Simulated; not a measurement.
Level of theory: DFT PBE, scalar-relativistic, plane waves, PAW. All cells share a 420 eV cutoff and Γ-centred k meshes spaced at most about 0.3 Å⁻¹ (2π included). No spin polarisation in the final relaxations.

Temperature and zero-point effects are left out.

Two forms of AlB5Sb6 were relaxed alike.

1.

```
CELL_PARAMETERS angstrom
6.63252 0.00000 0.00000
-3.31626 5.74393 0.00000
0.00000 0.00000 6.31325
ATOMIC_POSITIONS crystal
Al 0.00000 0.00000 0.00155
B 0.00000 0.34413 0.50038
B 0.65587 0.65587 0.50038
B 0.34413 0.00000 0.50038
B 0.66667 0.33333 0.99945
B 0.33333 0.66667 0.99945
Sb 0.00000 0.37050 0.86626
Sb 0.62950 0.62950 0.86626
Sb 0.37050 0.00000 0.86626
Sb 0.66667 0.33333 0.36746
Sb 0.33333 0.66667 0.36746
Sb 0.00000 0.00000 0.41530
```

2.

```
CELL_PARAMETERS angstrom
3.81871 0.00000 0.00000
0.00000 3.81871 0.00000
0.00000 0.00000 16.50818
ATOMIC_POSITIONS crystal
Al 0.00000 0.00000 0.50000
B 0.00000 0.00000 0.84263
B 0.50000 0.50000 0.00000
B 0.00000 0.00000 0.15737
B 0.50000 0.50000 0.31444
B 0.50000 0.50000 0.68556
Sb 0.50000 0.00000 0.76398
Sb 0.00000 0.50000 0.92133
Sb 0.50000 0.00000 0.07867
Sb 0.00000 0.50000 0.23602
Sb 0.50000 0.00000 0.39317
Sb 0.00000 0.50000 0.60683
```

Question: Which is lower in energy, and by how much?

Answer: They are level within the accuracy (2 meV/atom apart, with cell 2 the lower in these runs). Cell 1 has Al and B ordered on wurtzite sites, space group P31m (No. 157), 20.0 Å³/atom and a gap of 0.60 eV on its mesh; cell 2 has Al and B ordered on zinc blende sites, space group P-4m2 (No. 115), 20.1 Å³/atom and a gap of 0.11 eV. Counting Sb atoms around Al and B (those within 1.25 times the shortest such distance or 1.15 times the sum of covalent radii), cell 1 and cell 2 both have Al 4, B 4. Even the lower one lies +0.36 eV/atom against the reference forms of the elements (uncorrected), so neither is stable at this level. Both come from invented guesses.

These runs have no spin–orbit coupling, which can matter for Sb. Kohn–Sham gaps at this level usually fall short of measured ones. The missing spin–orbit coupling can work the other way here. Cells relaxed within their symmetry can be saddle points.

Run times: of two of the runs behind this (PBE cell relaxation; inputs of 12 atoms), the shorter took 4.1 min of wall time and the longer 11 min, on one thread of Intel Xeon at 2.5 GHz (Skylake/Cascade Lake). Launch command: `dft run input.yaml --threads 1 --pin off --max-ram 2560MiB --backend cpu --events-out ev --progress --plain --runs-dir out`. The hosts were shared, so the times are rough. The program was a development build.
